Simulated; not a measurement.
The cell is InGa3N4 as one 8-atom ordering (Amm2) on the zincblende lattice; cell and atoms were relaxed with r2SCAN. It is orthorhombic, Amm2 (No. 38); a = 3.263 Å, b = 6.548 Å, c = 9.279 Å in the conventional setting, 12.39 Å³ an atom. Ga has 4 N at 1.96–2.01 Å; Ga has 4 N at 1.92–2.02 Å; In has 4 N at 2.09–2.12 Å; N has 4 Ga at 2.01–2.02 Å; N has 3 Ga at 1.96 Å and 1 In at 2.12 Å; N has 2 Ga at 1.92 Å and 2 In at 2.09 Å.

```xyz
8
Lattice="3.2633 0.0000 0.0000 0.0000 3.2740 4.6394 0.0000 -3.2740 4.6394" Properties=species:S:1:pos:R:3 pbc="T T T"
Ga    0.0000    0.0000   -0.0103
Ga    1.6317   -1.6494    2.3219
Ga    1.6317    1.6494    2.3219
In    0.0000    0.0000    4.6323
N     1.6317    0.0000    1.1627
N     0.0000   -1.7306    3.4132
N     0.0000    1.7306    3.4132
N     1.6317    0.0000    5.9419
```

The questions ask for values computed with a PAW code on this geometry. All values are calculated for a non-magnetic cell, which may be hypothetical.

Given (8×6×6 mesh): r2SCAN gives a direct gap of 1.17 eV at Γ.

(1) What does PBE give for the gap (8×6×6 mesh)?

(2) Estimate the gap with HSE06 on 4×4×4.

(3) What does PBE0 give for the gap (4×4×4 mesh)?

(4) How strongly does the crystal screen a field with clamped ions (r2SCAN)?

## Answers

(1) The PBE gap is direct at Γ: 0.82 eV. The gap differs by -0.35 eV from r2SCAN's.

(2) HSE06 gives a direct gap of 1.97 eV at Γ. The gap differs by +0.80 eV from r2SCAN's.

(3) The PBE0 gap is direct at Γ: 2.65 eV. The gap differs by +1.48 eV from r2SCAN's.

(4) The electronic dielectric tensor ε∞ is 6.19, 6.23 and 6.20 along x, y and z. Born charges, averaged over directions: Ga +2.73 to +2.75, In +2.79, N -2.77 to -2.72 e.

The runs are scalar-relativistic, without spin-orbit coupling.

The meshes of the hybrids are coarse, so their gaps aren't converged to the digits shown.

Run times: 7 timed runs behind this (inputs of 8 atoms) needed 13 s to 2.5 min of wall time each (median 71 s), on 4 threads of Arm Neoverse V2. For example: PBE band structure, 13 s; r2SCAN single point, 17 s; r2SCAN relaxation, 34 s; PBE relaxation, 71 s; PBE0 single point, 1.9 min; HSE06 single point, 1.9 min. Launch command: `dft run input.yaml --threads 4 --pin off --max-ram 6451MiB --backend cpu --events-out ev --progress --plain --runs-dir out`. This isn't a like-for-like benchmark. The hosts were shared with other jobs. The program was a development build.
